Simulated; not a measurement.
A plane-wave DFT run (scalar-relativistic PAW potentials unless the input names others): input and command.

```yaml
crystal:
  lattice:
    - [3.5180734462, 2.0311606512, 5.7438198678]
    - [-3.5180734462, 2.0311606512, 5.7438198678]
    - [0.0, -4.0623213024, 5.7438198678]
  atoms:
    - { symbol: Hf, position: [0.0, 0.0, 0.0] }
    - { symbol: Hf, position: [0.5, 0.5, 0.5] }
    - { symbol: Cl, position: [0.7368491319, 0.7631508681, 0.25] }
    - { symbol: Cl, position: [0.25, 0.7368491319, 0.7631508681] }
    - { symbol: Cl, position: [0.7631508681, 0.25, 0.7368491319] }
    - { symbol: Cl, position: [0.2631508681, 0.2368491319, 0.75] }
    - { symbol: Cl, position: [0.75, 0.2631508681, 0.2368491319] }
    - { symbol: Cl, position: [0.2368491319, 0.75, 0.2631508681] }
  symmetry: { detect: false }
basis:
  ecutwfc: 420
kpoints:
  mp_grid: { grid: [6, 6, 6] }
hamiltonian:
  xc: pbe
  dispersion: d4
scf:
  occupations: { method: gaussian, width: 0.1 }
output:
  forces: true
  eigenvalues: true
  stress: true
```

```bash
dft run input.yaml --threads 1 --pin off --max-ram 2560MiB --backend cpu --events-out ev --progress --plain --runs-dir out
```

Abridged log:
```
Pseudopotentials: kind: paw
Pseudopotential: Hf, paw, valence charge 26, recommended cutoff 420 eV (normal)
Pseudopotential: Cl, paw, valence charge 7, recommended cutoff 420 eV (normal)
Functional definition: PBE
Crystal: 8 atoms, lattice volume = 246.264 Å³
Basis set: ecut = 420 eV, 4909 PW (Γ), exchange–correlation on 96×96×96 points (8 copies of the dense FFT grid, shifted against one another)
Bands: 57, of which v1, the nominal top of the filled ones, is band 47 counted from 1 (46 counted from 0)
Symmetry: 1 space group operations
k-points: 112 of 216 (time reversal used)
Initial density: superposition of atomic densities (neutral atoms: chi_scale 0, normalization atom), corrected by the library's trained network
Initial wavefunctions: pseudopotential atomic-orbital guess
Functional: x = pbe(κ = 0.804, μ = 0.21951497), c = pbe(β = 0.06672455)
SCF iter   1: F=—  HF=-37933.073610 eV  |F-HF|=—  |Δ(HF+E_count)|=         —  Δρ=3.32e-3  dr2=3.12e-2  ethr=1.77e-3  ⟨swp⟩=6.7  Hψ=24314  notcnv=0
SCF iter   2: F=—  HF=-37933.069376 eV  |F-HF|=—  |Δ(HF+E_count)|=   4.23e-3  Δρ=1.71e-3  dr2=6.48e-3  ethr=3.32e-5  ⟨swp⟩=2.0  Hψ=11780  notcnv=0  defer=149
SCF iter   3: F=—  HF=-37933.067772 eV  |F-HF|=—  |Δ(HF+E_count)|=   1.60e-3  Δρ=2.71e-4  dr2=2.64e-4  ethr=6.89e-6  ⟨swp⟩=2.0  Hψ=10469  notcnv=0  defer=149
SCF iter   4: F=—  HF=-37933.067780 eV  |F-HF|=—  |Δ(HF+E_count)|=   8.96e-6  Δρ=1.13e-4  dr2=2.23e-5  ethr=2.80e-7  ⟨swp⟩=2.0  Hψ=11392  notcnv=0  defer=149
SCF iter   5: F=—  HF=-37933.067569 eV  |F-HF|=—  |Δ(HF+E_count)|=   2.12e-4  Δρ=3.39e-5  dr2=2.63e-6  ethr=2.37e-8  ⟨swp⟩=2.0  Hψ=11380  notcnv=0  defer=149
SCF iter   6: F=—  HF=-37933.067570 eV  |F-HF|=—  |Δ(HF+E_count)|=   1.53e-6  Δρ=1.18e-5  dr2=4.00e-7  ethr=2.79e-9  ⟨swp⟩=2.0  Hψ=11183  notcnv=0  defer=149
SCF iter   7: F=-37933.067570 eV  HF=-37933.067570 eV  |F-HF|=1.26e-8  |Δ(HF+E_count)|=   3.51e-7  Δρ=2.39e-6  dr2=2.29e-8  ethr=1.06e-10  ⟨swp⟩=10.7  Hψ=27131  notcnv=0
SCF 1 converged in 7 iterations: F = -37933.067570 eV  dr2 = 2.29e-8
SCF converged after 7 iterations
Free energy (F): -37933.067570 eV
Harris-Foulkes:  -37933.067570 eV  (|F-HF|=1.26e-8)
Internal energy: -37933.042642 eV  (E = F + TS)
E sigma→0 (E₀):  -37933.055106 eV
Entropy (-TS):   -0.024928 eV (-3.116 meV/atom)
Fermi energy:    6.162431 eV
  E_disp       = -1.207821  (pairwise vdW)
--- Forces (eV/Å), atoms counted from 1 ---
  atom   1  Hf    -0.00000109     0.00000035     0.00000082
  atom   2  Hf     0.00000054     0.00000029     0.00000070
  atom   3  Cl    -0.00019789    -0.00000025    -0.00000012
  atom   4  Cl     0.00009911    -0.00017131    -0.00000013
  atom   5  Cl     0.00009885     0.00017155    -0.00000009
  atom   6  Cl     0.00019789     0.00000015     0.00000000
  atom   7  Cl    -0.00009899     0.00017136     0.00000002
  atom   8  Cl    -0.00009885    -0.00017153     0.00000004
--- Stress (GPa, compression-positive) ---
       -0.884098       0.000000       0.000000
        0.000000      -0.884099       0.000000
        0.000000       0.000000      -0.858995
  P = ⅓ Tr σ = -0.8757 GPa (-8.757 kbar)
```

Apart from outputs, empty bands and the relaxation, which only the reference makes, the input differs from a reference run on usual settings in hamiltonian.dispersion: not typed → "d4"; crystal.symmetry: not typed → {"detect": false}. The reference, at the same geometry, ended its own course with pressure -0.03 GPa, largest force 0.000 eV/Å, no gap on the mesh. This run converged in 7 SCF iterations with an energy at zero smearing 151 meV/atom below the reference's (the Hamiltonian itself differs), pressure -0.88 GPa, largest force 0.000 eV/Å, no gap on the mesh.

The run took 2.4 min on 1 thread of Intel(R) Xeon(R) Platinum 8259CL CPU @ 2.50GHz (Skylake/Cascade Lake) (shared host), peak memory 1.2 GiB.